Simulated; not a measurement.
# RbH: the cell at several levels of theory

An exercise on one series of results from a longer session: the logs are not shown, and one member is left open.

The runs shown are made with an electronic-structure code. PAW datasets, plane waves, zero pressure. The cell comes from a prototype generator: it can be a known phase or a hypothetical one. Spin polarisation is off.

### The structure to begin with

The sheet's in-plane cell has a = 3.888 Å, b = 3.888 Å (γ = 120.0°), and its outermost atoms lie 0.40 Å apart along the normal. Around Rb lie 3 H at 2.28 Å; around H lie 3 Rb at 2.28 Å.

As a file:

```
CELL_PARAMETERS angstrom
3.88811 0.00000 0.00000
-1.94405 3.36720 0.00000
0.00000 0.00000 16.00000
ATOMIC_POSITIONS crystal
Rb 0.33333 0.66667 0.50000
H 0.66667 0.33333 0.52500
```
Two periodic directions, a and b.

The first run:

Input file input.yaml:

```yaml
crystal:
  lattice:
    - [3.8881063018, 0.0, 0.0]
    - [-1.9440531509, 3.36719883, 0.0]
    - [0.0, 0.0, 16.0]
  atoms:
    - { symbol: Rb, position: [0.3333333333, 0.6666666667, 0.5] }
    - { symbol: H, position: [0.6666666667, 0.3333333333, 0.525] }
  periodic: [true, true, false]
kpoints:
  mp_grid: { grid: [12, 12, 1] }
hamiltonian:
  xc: pbe
scf:
  occupations: { method: fermi_dirac, width: 0.02 }
relax:
  f_tol: 0.005
  cell: {}
```

Among the steps run: PBE: cell and atoms; Relaxing with r2SCAN; PBEsol: cell and atoms; Relaxation with LDA; Relaxation with HSE06.

One of the session's tables, all rows but one given; the rest of the session is left out.

| level | a (Å) | area (Å²/atom) |
| --- | --- | --- |
| PBE | 4.742 | 9.736 |
| r2SCAN | 4.769 | 9.848 |
| PBEsol | 4.685 | 9.504 |
| LDA | 4.603 | 9.176 |
| HSE06 | ? | ? |

Estimate the missing values for HSE06.

**Answer.** a (Å): 4.740; area (Å²/atom): 9.728. In the column «a (Å)» it lies between PBEsol (4.685) and PBE (4.742).

The area runs from LDA (least) to r2SCAN (most), a spread of 7.3 %, or 3.6 % in length if all axes shared it alike. LDA's area lies 5.8 % below PBE's. The meshes differ: PBE 12×12×1, r2SCAN 6×6×1, PBEsol 6×6×1, LDA 6×6×1, HSE06 6×6×1.

Limits of these values: Warnings in the runs' records: band table not solved further, slab cell height set, xc potential rough in thin density.

Wall time of the runs with 2 atoms in the input: LDA relaxation, 11 s; PBEsol relaxation, 12 s; r2SCAN relaxation, 31 s; PBE relaxation, 47 s; HSE06 relaxation, 1.7 min. They ran on one NVIDIA H100 GPU, with 2 threads of AMD EPYC 7R13 (Zen 3). The times give a sense of scale, and aren't a controlled comparison. The hosts were shared with other jobs. The program was a development build.
